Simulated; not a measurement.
IrS: convergence with xc grid

IrS:

```
CELL_PARAMETERS angstrom
2.21795 1.28053 2.27098
-2.21795 1.28053 2.27098
0.00000 -2.56107 2.27098
ATOMIC_POSITIONS crystal
Ir 0.49422 0.49413 0.50646
S 0.01030 0.00216 0.99287
```

The cell was built by a generator and needn't be a form met in nature.

The cell isn't the ideal one: atoms moved at random, drawn with an rms of 0.05 Å.

```yaml
Program: an electronic-structure code
Task: convergence study
Functional: PBE
Potentials_or_basis: PseudoDojo standard (PBE files)
Cutoff: 925 eV
Density_cutoff: 3701 eV
k_mesh: 6 × 6 × 6
Occupations: gaussian, width 0.05 eV
Spin: no spin polarisation
```

These are the settings of the first run; the series varies xc grid, with any setting tied to it.

Hardware: 2 threads of Arm Neoverse V2, with other jobs on the host.

| xc grid | energy less the tightest run, at zero smearing (meV/atom) | SCF cycles | CPU time (s) | peak memory (GiB) |
| --- | --- | --- | --- | --- |
| 1 | 0.00 | 9 | 20 | 0.42 |
| 2 | 0.00 | 9 | 20 | 0.42 |
| 3 | 0.00 | 9 | 21 | 0.46 |
| 4 | 0.00 | 9 | 22 | 0.52 |
| 5 | 0.00 | 9 | 23 | 0.63 |

Against the tightest run, the energy stays within 1 meV/atom from 1 on. The tightest run that finished is the yardstick and may itself not be fully converged.

Spin-orbit coupling is left out, which matters for the levels of Ir.
